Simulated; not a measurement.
All numbers below come from an electronic-structure code, DFT PBE, scalar-relativistic, plane waves, PAW. Several structures of Ti2SiSe2 were relaxed, and the powder pattern of one of them was computed from 10° to 70° in 2θ (λ = 1.5406 Å; lines under 1 % are left out).

Cu Kα1 powder pattern (kinematic, no thermal factors).
2θ (°) (relative intensity): 10.49 (100), 25.06 (44), 31.85 (3), 32.97 (34), 40.95 (61), 42.92 (2), 44.15 (38), 45.51 (15), 51.44 (6), 54.42 (3), 55.46 (4), 56.19 (7), 60.81 (1), 61.78 (17), 63.26 (3), 66.56 (3)

Problem. Which structure gives it?
A. Space group I4/mmm (No. 139), tetragonal, a = 4.769 Å, c = 8.361 Å. Around Ti lie 4 Se at 2.51 Å and 4 Si at 3.17 Å; Si has 2 Se at 2.86 Å and 8 Ti at 3.17 Å; around Se lie 4 Ti at 2.51 Å, 1 Se at 2.64 Å and 1 Si at 2.86 Å.
B. Space group P6/mmm (No. 191), hexagonal, a = 4.099 Å, c = 8.423 Å. Ti is surrounded by 3 Ti at 2.37 Å and 6 Se at 2.82 Å; around Si lie 2 Se at 2.67 Å; Se has 1 Si at 2.67 Å, 6 Ti at 2.82 Å and 1 Se at 3.08 Å.
C. Space group P4/mbm (No. 127), tetragonal, a = 7.364 Å, c = 3.166 Å. Ti has 6 Se at 2.65–2.69 Å, 3 Ti at 3.17–3.22 Å and 4 Si at 3.20 Å; Si is surrounded by 4 Se at 2.84 Å, 2 Si at 3.17 Å and 8 Ti at 3.20 Å; Se has 6 Ti at 2.65–2.69 Å, 2 Si at 2.84 Å, 1 Se at 2.94 Å and 2 Se at 3.17 Å.

Solution. B. Its strongest line, at 2θ = 10.49°, has d = λ/(2 sin θ) = 8.422 Å and is the (0 0 1) reflection of the conventional P6/mmm cell with a = 4.099 Å, c = 8.423 Å. The others have their strongest lines at 37.7° (A); 39.5° (C).

The cells needn't be stable.
